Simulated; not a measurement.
## Guessed and relaxed cells of Na3ScTlP3

The guess for Na3ScTlP3 was made by a generator: random cell by space group and Wyckoff sites (P4mm, No. 99). The dimensions are guesses.

POSCAR.start

```
Na Sc Tl P
1.0
     5.25444    0.00000    0.00000
     0.00000    5.25444    0.00000
     0.00000    0.00000    6.84498
Na Sc Tl P
3 1 1 3
Direct
  0.50000 0.50000 0.58861
  0.50000 0.00000 0.34652
  0.00000 0.50000 0.34652
  0.50000 0.50000 0.03609
  0.00000 0.00000 0.41433
  0.50000 0.00000 0.04309
  0.00000 0.50000 0.04309
  0.00000 0.00000 0.92125
```

The calculation used an electronic-structure code, DFT PBE, scalar-relativistic, plane waves, PAW. Cutoff 420 eV, Gaussian smearing, Γ-centred meshes. Cell and atoms relax first on a coarse mesh, the cell is then made exact in the group found at 0.06 to 0.08 Å, and last on a converged mesh; the steps can't lower the symmetry of their start. No spin polarisation.

POSCAR.end

```
Na Sc Tl P
1.0
     4.95258    0.00000    0.00000
     0.00000    4.95258    0.00000
     0.00000    0.00000    7.93920
Na Sc Tl P
3 1 1 3
Direct
  0.50000 0.50000 0.62653
  0.50000 0.00000 0.30589
  0.00000 0.50000 0.30589
  0.50000 0.50000 0.01310
  0.00000 0.00000 0.64736
  0.50000 0.00000 0.91396
  0.00000 0.50000 0.91396
  0.00000 0.00000 0.01281
```

The symmetry stays P4mm (No. 99). The volume per atom grows by 3.0 %, from 23.6 to 24.3 Å³. The shortest distance goes from 2.08 Å (Na–P) to 2.60 Å (Sc–P and P–P). The ratio c/a of the conventional cell changes by a factor of 1.23. The end is written in a standard setting, so origin, axes and order of atoms can differ from the start's.

```yaml
Volume_per_atom: 24.34 Å³
Density: 3.51 g/cm³
Formation_energy: −0.16 eV/atom
Gap_on_the_6×6×4_mesh_of_the_8-atom_cell: 0 eV (a metal)
```

Energies over the elements count from the elements' standard structures at the same level, with no fitted energy shifts. The references include black phosphorus.

The last run used Gaussian smearing of 0.10 eV. These runs have no spin–orbit coupling, which can matter for Tl. The reference form of P is held partly by dispersion forces, which this level lacks. A structure relaxed within its symmetry needn't be a true minimum. Another cell of the same search, in Cm, lies 176 meV/atom lower, so this cell isn't the stable form at this level.

Wall times with 8 atoms in the input, where recorded: PBE single point, 8.8 s; PBE cell relaxation (4 runs), 16 s to 3.2 min each. They ran on one thread of AMD EPYC 9R45 (Zen 5). Launch command: `dft run input.yaml --threads 1 --pin off --max-ram 2560MiB --backend cpu --events-out ev --progress --plain --runs-dir out`. Each time covers all that its run computed. The hosts were shared, and the program was a development build.
